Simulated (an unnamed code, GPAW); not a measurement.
# A 6-layer slab of Co(0001): converging a work function, part 2 of 3

How do cutoff, mesh, smearing and the dipole layer change the work function of a 6-layer slab of Co(0001)?

GPAW 26.7.0 and the unnamed code; unnamed-code plane waves; slab in vacuum with a dipole correction, relaxation (the session's first sound run).

So far, upper work function (eV): step 2 (relaxation) 4.92.

**3. The slab's potential**

With the geometry fixed, the planar mean of the potential gives the vacuum level on each side.

This step: GPAW, PAW setups; slab in vacuum (GPAW 26.7.0).

Input file run.py:

```python
import json
import numpy as np
from ase import Atoms
from gpaw import GPAW, PW

slab = Atoms(
    ['Co', 'Co', 'Co', 'Co', 'Co', 'Co'],
    positions=[
        [2.51000, 1.44915, 9.00000],
        [0.00000, 0.00000, 11.03561],
        [2.51000, 1.44915, 13.07122],
        [-0.00000, 0.00000, 15.06167],
        [2.51000, 1.44915, 17.10128],
        [-0.00000, -0.00000, 19.04985]],
    cell=[[2.51, 0.0, 0.0], [1.255, 2.17372, 0.0], [0.0, 0.0, 28.17805]],
    pbc=[True, True, False],
    magmoms=[1.7, 1.7, 1.7, 1.7, 1.7, 1.7])

slab.calc = GPAW(mode=PW(400), xc='PBE', kpts={'size': (14, 14, 1), 'gamma': True},
                 occupations={'name': 'fermi-dirac', 'width': 0.1}, nbands='140%',
                 convergence={'density': 1e-05}, maxiter=200,
                 poissonsolver={'dipolelayer': 'xy'},
                 symmetry={'tolerance': 1e-3}, txt='slab.txt')
result = {}
energy = slab.get_potential_energy()
fermi = slab.calc.get_fermi_level()
v = slab.calc.get_electrostatic_potential().mean((0, 1)) - fermi
n = slab.calc.get_pseudo_density().mean((0, 1))
L = slab.cell[2, 2]
z = np.arange(len(v)) * L / len(v)
low, high = slab.positions[:, 2].min(), slab.positions[:, 2].max()
below, above = np.interp([low - 6.8, high + 6.8], z, v)
slopes = [np.interp(x, z, np.gradient(v, z)) for x in (low - 6.8, high + 6.8)]
eps = np.array([[slab.calc.get_eigenvalues(k, s) for k in range(len(slab.calc.get_ibz_k_points()))]
                for s in range(slab.calc.get_number_of_spins())]) - fermi
top, bottom = eps[eps < 0].max(), eps[eps > 0].min()
dipole = slab.get_dipole_moment()[2]
print(f'energy {energy:.4f} eV, Fermi level {fermi:.4f} eV, dipole {dipole:.5f} e A')
print(f'potential 6.8 A off the faces, from the Fermi level: lower {below:.4f} eV, upper {above:.4f} eV')
print(f'slope of the potential there: lower {slopes[0]:.5f}, upper {slopes[1]:.5f} eV/A')
print(f'nearest levels on the mesh: {top:.4f} and {bottom:.4f} eV')
print('magnetic moment', round(slab.get_magnetic_moment(), 3))
result.update(energy=energy, fermi=fermi, dipole=dipole, below=below, above=above, slopes=slopes, edges=[top, bottom],
              z=z.tolist(), v=v.tolist(), n=n.tolist(), positions=slab.positions.tolist(),
              forces=slab.get_forces(apply_constraint=False).tolist(), moments=slab.get_magnetic_moments().tolist())
json.dump(result, open('result.json', 'w'))
```

Run with:

```sh
$ OMP_NUM_THREADS=1 OPENBLAS_NUM_THREADS=1 python run.py
```

The program printed:

```text
energy -46.3767 eV, Fermi level 1.7472 eV, dipole 0.00184 e A
potential 6.8 A off the faces, from the Fermi level: lower 4.9994 eV, upper 4.9438 eV
slope of the potential there: lower -0.00036, upper 0.00027 eV/A
nearest levels on the mesh: -0.0004 and 0.0454 eV
magnetic moment 10.024
```

This step gave:

```yaml
dipole_along_the_normal: 0.001843 e·Å
levels_nearest_the_fermi_level_on_the_mesh: -4.00e-4, 0.04537 eV from the Fermi level
upper_work_function: 4.944 eV
lower_work_function: 4.999 eV
site_moments: 1.797, 1.742, 1.694, 1.691, 1.726, 1.773 μB
sum_of_the_site_moments: 10.42 μB
```

The electrostatic potential energy of an electron (without an applied field's), less the Fermi level, planar mean oscillates, so the rows of the table below give means over windows of 1.98 Å about each position, cut where the curve ends. Its maxima inside the range that stand out by 2 % of the span (Å: eV): 10.0: -0.686, 12.0: -0.767, 14.1: -1.04, 16.1: -0.673, 18.1: -1.44. Its minima: 9.0: -23.7, 11.1: -23.8, 13.0: -23.8, 15.0: -23.7, 17.1: -23.9, 19.1: -23.5.

Table of electrostatic potential energy of an electron (without an applied field's), less the Fermi level, planar mean by z; means over each step:

| z (Å) | electrostatic potential energy of an electron (without an applied field's), less the Fermi level, planar mean (eV) |
| --- | --- |
| 0.99 | 5.00 |
| 2.97 | 5.00 |
| 4.95 | 4.99 |
| 6.93 | 4.37 |
| 8.91 | -10.3 |
| 10.89 | -10.7 |
| 12.87 | -10.6 |
| 14.85 | -10.7 |
| 16.83 | -10.6 |
| 18.81 | -10.8 |
| 20.79 | 3.50 |
| 22.77 | 4.93 |
| 24.75 | 4.94 |
| 26.73 | 4.94 |

The pseudo valence density, planar mean oscillates, so the rows of the table below give means over windows of 1 Å about each position, cut where the curve ends. Its maxima inside the range that stand out by 2 % of the span (Å: e/Å³): 9.0: 1.80, 11.1: 1.80, 13.1: 1.73, 15.0: 1.79, 17.1: 1.80, 19.0: 1.77. Its minima: 10.0: 0.300, 12.1: 0.302, 14.0: 0.326, 16.1: 0.297, 18.2: 0.347.

The pseudo valence density, planar mean by z; means over each step:

```csv
z (Å),"pseudo valence density, planar mean (e/Å³)"
5,9.5e-5
6,0.00116
7,0.0144
8,0.206
9,1.21
10,0.418
11,1.21
12,0.410
13,1.21
14,0.452
15,1.21
16,0.418
17,1.20
18,0.476
19,1.21
20,0.240
21,0.0165
22,0.00128
23,1.1e-4
```

Force by atom:

| atom | x (eV/Å) | y (eV/Å) | z (eV/Å) | size |
| --- | --- | --- | --- | --- |
| Co1 | 0.000 | 0.000 | 0.406 | 0.406 |
| Co2 | 0.000 | 0.000 | -0.419 | 0.419 |
| Co3 | 0.000 | 0.000 | -0.044 | 0.044 |
| Co4 | 0.000 | 0.000 | 0.007 | 0.007 |
| Co5 | 0.000 | 0.000 | -0.015 | 0.015 |
| Co6 | 0.000 | 0.000 | 0.065 | 0.065 |

The potential is flat to 3.6e-4 eV/Å where it is read, so the vacuum is wide enough. The geometry is the other program's minimum; here the largest force on a free atom is 0.065 eV/Å.

**4. Cutoff 200**

The cutoff limits how sharply the smooth valence waves can vary, which tells mostly near the atoms.

run.py: that of step 3 with these lines changed.

```diff
@@ -18,3 +18,3 @@
 
-slab.calc = GPAW(mode=PW(400), xc='PBE', kpts={'size': (14, 14, 1), 'gamma': True},
+slab.calc = GPAW(mode=PW(200), xc='PBE', kpts={'size': (14, 14, 1), 'gamma': True},
                  occupations={'name': 'fermi-dirac', 'width': 0.1}, nbands='140%',
```

The program printed:

```text
energy -12.3196 eV, Fermi level 1.5327 eV, dipole 0.00157 e A
potential 6.8 A off the faces, from the Fermi level: lower 5.3387 eV, upper 5.2713 eV
slope of the potential there: lower -0.03227, upper 0.03400 eV/A
nearest levels on the mesh: -0.0199 and 0.0091 eV
magnetic moment 10.197
```

The run finished. A setting was moved off its sound value on purpose, so it serves as a test and not as the result.

The fault put into the input: a cutoff under that of the base run: the energy of the cell lies 34 eV from the base value, and the vacuum potential tilts (ecut = 200).

The two runs compared:

```csv
quantity,this run,sound run,difference
sum of the site moments (μB),10.534,10.422,0.111
```

**5. Cutoff 300**

The cutoff limits how sharply the smooth valence waves can vary, which tells mostly near the atoms.

run.py: that of step 4 with these lines changed.

```diff
@@ -18,3 +18,3 @@
 
-slab.calc = GPAW(mode=PW(200), xc='PBE', kpts={'size': (14, 14, 1), 'gamma': True},
+slab.calc = GPAW(mode=PW(300), xc='PBE', kpts={'size': (14, 14, 1), 'gamma': True},
                  occupations={'name': 'fermi-dirac', 'width': 0.1}, nbands='140%',
```

The program printed:

```text
energy -45.8458 eV, Fermi level 1.7496 eV, dipole 0.00258 e A
potential 6.8 A off the faces, from the Fermi level: lower 4.9970 eV, upper 4.9579 eV
slope of the potential there: lower 0.00150, upper 0.00043 eV/A
nearest levels on the mesh: -0.0013 and 0.0452 eV
magnetic moment 10.023
```

The run finished. A setting was moved off its sound value on purpose, so it serves as a test and not as the result.

The fault put into the input: a cutoff under that of the base run: the energy of the cell lies 0.53 eV from the base value (ecut = 300).

Side by side:

```csv
quantity,this run,sound run,difference
upper work function (eV),4.9579,4.9438,0.0140
lower work function (eV),4.9970,4.9994,-0.00236
sum of the site moments (μB),10.404,10.422,-0.0180
```

**6. Cutoff 700: ecut = 700**

The cutoff limits how sharply the smooth valence waves can vary, which tells mostly near the atoms.

run.py: that of step 5 with these lines changed.

```diff
@@ -18,3 +18,3 @@
 
-slab.calc = GPAW(mode=PW(300), xc='PBE', kpts={'size': (14, 14, 1), 'gamma': True},
+slab.calc = GPAW(mode=PW(700), xc='PBE', kpts={'size': (14, 14, 1), 'gamma': True},
                  occupations={'name': 'fermi-dirac', 'width': 0.1}, nbands='140%',
```

The program printed:

```text
energy -48.2267 eV, Fermi level 1.7427 eV, dipole 0.00190 e A
potential 6.8 A off the faces, from the Fermi level: lower 4.9897 eV, upper 4.9344 eV
slope of the potential there: lower -0.00011, upper 0.00013 eV/A
nearest levels on the mesh: -0.0036 and 0.0424 eV
magnetic moment 10.014
```

This step gave:

- dipole along the normal: 0.001901 e·Å
- levels nearest the Fermi level on the mesh: -0.003580, 0.04245 eV from the Fermi level
- upper work function: 4.934 eV
- lower work function: 4.990 eV
- site moments: 1.799, 1.744, 1.696, 1.693, 1.728, 1.775 μB
- sum of the site moments: 10.43 μB

The electrostatic potential energy of an electron (without an applied field's), less the Fermi level, planar mean oscillates, so the rows of the table below give means over windows of 2.01 Å about each position, cut where the curve ends. Its maxima inside the range that stand out by 2 % of the span (Å: eV): 10.0: -0.707, 12.0: -0.779, 14.1: -1.03, 16.1: -0.676, 18.1: -1.46. Its minima: 9.0: -23.7, 11.0: -23.8, 13.0: -23.7, 15.1: -23.8, 17.1: -23.7, 19.1: -23.6.

Electrostatic potential energy of an electron (without an applied field's), less the Fermi level, planar mean against z; means over each step:

z (Å), electrostatic potential energy of an electron (without an applied field's), less the Fermi level, planar mean (eV) and a bar from the least value:
```
     1.00        5.0 ##############################
     3.01        5.0 ##############################
     5.02        5.0 ##############################
     7.03        4.2 ############################
     9.04      -10.3 #
    11.05      -10.5 
    13.06      -10.5 
    15.07      -10.5 
    17.08      -10.6 
    19.09      -10.3 #
    21.10        4.3 #############################
    23.11        4.9 ##############################
    25.12        4.9 ##############################
    27.13        4.9 ##############################
```

The pseudo valence density, planar mean oscillates, so the rows of the table below give means over windows of 1.93 Å about each position, cut where the curve ends. Its maxima inside the range that stand out by 2 % of the span (Å: e/Å³): 9.0: 1.80, 11.1: 1.74, 13.0: 1.79, 15.1: 1.74, 17.1: 1.79, 19.0: 1.78. Its minima: 10.0: 0.301, 12.1: 0.299, 14.0: 0.322, 16.1: 0.297, 18.0: 0.338.

The pseudo valence density, planar mean by z; means over each step:

```csv
z (Å),"pseudo valence density, planar mean (e/Å³)"
4.83,1.1e-4
6.76,0.0138
8.69,0.773
10.62,0.827
12.55,0.819
14.48,0.829
16.41,0.797
18.34,0.842
20.27,0.226
22.20,0.00142
24.13,1.1e-5
```

Force by atom:

```csv
atom,x (eV/Å),y (eV/Å),z (eV/Å),size
Co1,0.000,0.000,0.419,0.419
Co2,0.000,0.000,-0.423,0.423
Co3,0.000,0.000,-0.047,0.047
Co4,0.000,0.000,0.009,0.009
Co5,0.000,0.000,-0.021,0.021
Co6,0.000,0.000,0.063,0.063
```

The upper face's work function is 4.934 eV, against 4.944 eV in the first plane-wave PBE run at this geometry.

**7. K mesh 5×5**

The mesh in the plane samples the bands: a metal's Fermi level needs it dense, and band edges must lie on it.

run.py: that of step 6 with these lines changed.

```diff
@@ -18,3 +18,3 @@
 
-slab.calc = GPAW(mode=PW(700), xc='PBE', kpts={'size': (14, 14, 1), 'gamma': True},
+slab.calc = GPAW(mode=PW(400), xc='PBE', kpts={'size': (5, 5, 1), 'gamma': True},
                  occupations={'name': 'fermi-dirac', 'width': 0.1}, nbands='140%',
```

The program printed:

```text
energy -46.1839 eV, Fermi level 1.7583 eV, dipole 0.00314 e A
potential 6.8 A off the faces, from the Fermi level: lower 4.9604 eV, upper 4.8617 eV
slope of the potential there: lower -0.00035, upper 0.00027 eV/A
nearest levels on the mesh: -0.0223 and 0.0083 eV
magnetic moment 10.818
```

The run finished with changed settings (kpts = [5, 5]); it serves as a test.

Side by side:

```
                     quantity   this run  sound run  difference
dipole along the normal (e·Å)  0.0031379  0.0018431     0.00129
     upper work function (eV)     4.8617     4.9438     -0.0821
     lower work function (eV)     4.9604     4.9994     -0.0389
 sum of the site moments (μB)     11.003     10.422       0.581
```

The two runs differ clearly in the sum of the site moments: 11.0 μB against 10.4 μB.

**8. K mesh 8×8**

The mesh in the plane samples the bands: a metal's Fermi level needs it dense, and band edges must lie on it.

run.py: that of step 7 with these lines changed.

```diff
@@ -18,3 +18,3 @@
 
-slab.calc = GPAW(mode=PW(400), xc='PBE', kpts={'size': (5, 5, 1), 'gamma': True},
+slab.calc = GPAW(mode=PW(400), xc='PBE', kpts={'size': (8, 8, 1), 'gamma': True},
                  occupations={'name': 'fermi-dirac', 'width': 0.1}, nbands='140%',
```

The program printed:

```text
energy -46.4269 eV, Fermi level 1.7230 eV, dipole 0.00219 e A
potential 6.8 A off the faces, from the Fermi level: lower 5.0283 eV, upper 4.9613 eV
slope of the potential there: lower -0.00036, upper 0.00027 eV/A
nearest levels on the mesh: -0.0009 and 0.0082 eV
magnetic moment 10.271
```

The run finished with changed settings (kpts = [8, 8]); it serves as a test.

The two runs compared:

```csv
quantity,this run,sound run,difference
upper work function (eV),4.9613,4.9438,0.0175
lower work function (eV),5.0283,4.9994,0.0289
sum of the site moments (μB),10.656,10.422,0.234
```

**9. K mesh 21×21: kpts = [21, 21]**

The mesh in the plane samples the bands: a metal's Fermi level needs it dense, and band edges must lie on it.

run.py: that of step 8 with these lines changed.

```diff
@@ -18,3 +18,3 @@
 
-slab.calc = GPAW(mode=PW(400), xc='PBE', kpts={'size': (8, 8, 1), 'gamma': True},
+slab.calc = GPAW(mode=PW(400), xc='PBE', kpts={'size': (21, 21, 1), 'gamma': True},
                  occupations={'name': 'fermi-dirac', 'width': 0.1}, nbands='140%',
```

The program printed:

```text
energy -46.3771 eV, Fermi level 1.7449 eV, dipole 0.00190 e A
potential 6.8 A off the faces, from the Fermi level: lower 5.0043 eV, upper 4.9469 eV
slope of the potential there: lower -0.00036, upper 0.00027 eV/A
nearest levels on the mesh: -0.0003 and 0.0036 eV
magnetic moment 10.031
```

This step gave:

```
dipole along the normal                    : 0.001898 e·Å
levels nearest the Fermi level on the mesh : -3.32e-4, 0.003580 eV from the Fermi level
upper work function                        : 4.947 eV
lower work function                        : 5.004 eV
site moments                               : 1.803, 1.740, 1.692, 1.690, 1.724, 1.778 μB
```

The upper face's work function is 4.947 eV, against 4.944 eV in the first plane-wave PBE run at this geometry.

**10. Scheme Methfessel-Paxton of order 0 (Gaussian), smearing 0.2**

Smearing changes the occupations near the Fermi level, and with them the level itself. Smearing helps the SCF of a metal converge, but it blurs occupations at band edges near the Fermi level.

run.py: that of step 9 with these lines changed.

```diff
@@ -18,4 +18,4 @@
 
-slab.calc = GPAW(mode=PW(400), xc='PBE', kpts={'size': (21, 21, 1), 'gamma': True},
-                 occupations={'name': 'fermi-dirac', 'width': 0.1}, nbands='140%',
+slab.calc = GPAW(mode=PW(400), xc='PBE', kpts={'size': (14, 14, 1), 'gamma': True},
+                 occupations={'name': 'methfessel-paxton', 'width': 0.2}, nbands='140%',
                  convergence={'density': 1e-05}, maxiter=200,
```

The program printed:

```text
energy -46.3807 eV, Fermi level 1.7456 eV, dipole 0.00187 e A
potential 6.8 A off the faces, from the Fermi level: lower 5.0015 eV, upper 4.9451 eV
slope of the potential there: lower -0.00034, upper 0.00028 eV/A
nearest levels on the mesh: -0.0028 and 0.0014 eV
magnetic moment 10.034
```

This step gave:

```yaml
dipole_along_the_normal: 0.001867 e·Å
levels_nearest_the_fermi_level_on_the_mesh: -0.002783, 0.001369 eV from the Fermi level
upper_work_function: 4.945 eV
lower_work_function: 5.001 eV
site_moments: 1.799, 1.744, 1.698, 1.695, 1.729, 1.775 μB
sum_of_the_site_moments: 10.44 μB
```

The upper face's work function is 4.945 eV, against 4.944 eV in the first plane-wave PBE run at this geometry.

**11. All levels side by side**

Results by setting:

| no. | run | upper work function (eV) | lower work function (eV) |
| --- | --- | --- | --- |
| 1 | pw | 4.944 | 4.999 |
| 2 | cutoff 700 | 4.934 | 4.990 |
| 3 | k mesh 21×21 | 4.947 | 5.004 |
| 4 | scheme Methfessel-Paxton of order 0 (Gaussian), smearing 0.2 | 4.945 | 5.001 |

(Continued in part 3 of 3.)

[Logs are printed without paths, hosts, clocks, repeated set-up lines and the standing remarks that a program may print on its own settings, such as how far it seeks lower states.]

[Hosts, paths, dates, database ids (printed as entryN), source tags and the programs' standing remarks are cut or masked in the printed files.]
